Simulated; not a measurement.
Theory: DFT PBE, scalar-relativistic, plane waves, PAW. Cutoff 420 eV, Γ-centred meshes of about 0.25 Å⁻¹ or finer for metals and 0.3 Å⁻¹ for insulators (2π included), Gaussian smearing. No spin polarisation.

These relaxed cells of BeZn₂O₃ both derive from the wurtzite structure, more or less distorted, and differ in how Be and Zn are arranged on its sites.

Cell 1.

```cif
data_structure
_symmetry_space_group_name_H-M 'P6_3mc'
_symmetry_Int_Tables_number 186
_cell_length_a 3.0748
_cell_length_b 3.0748
_cell_length_c 15.3970
_cell_angle_alpha 90.000
_cell_angle_beta 90.000
_cell_angle_gamma 120.000
_cell_volume 126.07
loop_
_atom_site_label
_atom_site_type_symbol
_atom_site_symmetry_multiplicity
_atom_site_Wyckoff_symbol
_atom_site_fract_x
_atom_site_fract_y
_atom_site_fract_z
_atom_site_occupancy
Be1 Be 2 b 0.33333 0.66667 0.00419 1
Zn1 Zn 2 b 0.33333 0.66667 0.66110 1
Zn2 Zn 2 b 0.66667 0.33333 0.84278 1
O1 O 2 b 0.33333 0.66667 0.10760 1
O2 O 2 b 0.33333 0.66667 0.78823 1
O3 O 2 b 0.66667 0.33333 0.97110 1
```

Cell 2.

```cif
data_structure
_symmetry_space_group_name_H-M 'Cmc2_1'
_symmetry_Int_Tables_number 36
_cell_length_a 9.2863
_cell_length_b 5.3535
_cell_length_c 4.9238
_cell_angle_alpha 90.000
_cell_angle_beta 90.000
_cell_angle_gamma 90.000
_cell_volume 244.78
loop_
_atom_site_label
_atom_site_type_symbol
_atom_site_symmetry_multiplicity
_atom_site_Wyckoff_symbol
_atom_site_fract_x
_atom_site_fract_y
_atom_site_fract_z
_atom_site_occupancy
Be1 Be 4 a 0.00000 0.15543 0.99832 1
Zn1 Zn 8 b 0.65972 0.17551 0.00017 1
O1 O 8 b 0.64640 0.81276 0.09267 1
O2 O 4 a 0.00000 0.87904 0.15679 1
```

Question: Which of the two orders is favoured, and by what margin per atom?

Answer: Cell 2 (Cmc2_1) is lower; cell 1 (P6_3mc) lies 118 meV/atom higher. Cell 2, 10.2 Å³/atom, gap 2.07 eV on its mesh: around Be lie 4 O at 1.67–1.69 Å; Zn is surrounded by 4 O at 2.00–2.01 Å; O on a site of symmetry 1 is surrounded by 1 Be at 1.67 Å and 3 Zn at 2.00–2.01 Å; around O on a site of symmetry m lie 2 Be at 1.67–1.69 Å and 2 Zn at 2.00 Å. Cell 1, 10.5 Å³/atom, gap 1.56 eV on its mesh: Be is surrounded by 1 O at 1.59 Å and 3 O at 1.85 Å; Zn on its first site has 4 O at 1.96 Å; Zn on its second site is surrounded by 4 O at 1.96–1.98 Å; around O on its first site lie 1 Be at 1.59 Å and 3 Zn at 1.96 Å; 2 more sites not described.

Kohn–Sham gaps at this level usually fall short of measured ones. With atoms moved at random, cell 2 came back. Cell 1 had no clear such test and can be a saddle point. Other orderings may lie lower.

Wall times, where recorded: PBE cell relaxation (2 runs, 12 atoms), 1.9 to 2.4 min each on one thread; PBE phonon run, 11 min on 3 threads. They ran on Arm Neoverse V2. Launch command of the longest: `dft run input.yaml --threads 3 --pin off --max-ram 7680MiB --backend cpu --events-out ev --progress --plain --runs-dir out`. This isn't a like-for-like benchmark. The hosts were shared, so the times are rough. The program was a development build.
